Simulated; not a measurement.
## YSn3: reading a single point

```
Y Sn
1.0
     4.60742   -0.04816    0.00652
    -0.04816    4.63950    0.05064
     0.00652    0.05064    4.71122
Y Sn
1 3
Direct
  0.94276 0.91615 0.99058
  0.98372 0.48962 0.40378
  0.41032 0.91178 0.49249
  0.49853 0.57521 0.03636
```

The numbers come from plane-wave PAW DFT: r2SCAN, no spin polarisation, 500 eV, 4×4×4 (shifted by 0, 0, 0.5 steps) k points, methfessel-paxton occupations (width 0.0925 eV). Nothing was relaxed.

- Forces: The largest is on Y1: 5.56 eV/Å, components (1.96, 4.72, -2.20). It makes 146° with the line to a nearest neighbour, Sn4 at 2.57 Å, pointing away from it.
- Charges: Bader charges in e: Y +1.42, Sn -0.50 to -0.45. In the mean Y gives up most and Sn takes most.
- Stress: The pressure is 16.1 GPa (compression positive), so with the atoms held at these fractions the cell would first expand; the forces are large, so a full relaxation may end otherwise. The principal stresses 7.2, 15.5, 25.4 GPa differ, so its shape would change too.
- Contacts: Y–Sn at 2.57 Å: least valence density 0.46 e/Å³ and ELF 0.34 there. Sn–Sn at 2.72 Å: least valence density 0.37 e/Å³ and ELF 0.44 there. Both are smooth PAW fields, read partly inside the augmentation spheres.
- Electronic structure: It is a metal, with about 2.5 states/eV a cell as the mean within 0.25 eV of the Fermi level, mostly Sn p (48 %) and Y d (36 %).

Origin: a known structure type with other elements, at an estimated volume, so it need not be a known compound. Caveats: the k mesh is coarse if the cell is a metal; atoms or cell far from equilibrium.

Time and hardware: the run behind this (4 atoms in its input) took 58 s on one thread (processor not recorded). The program was a development build.
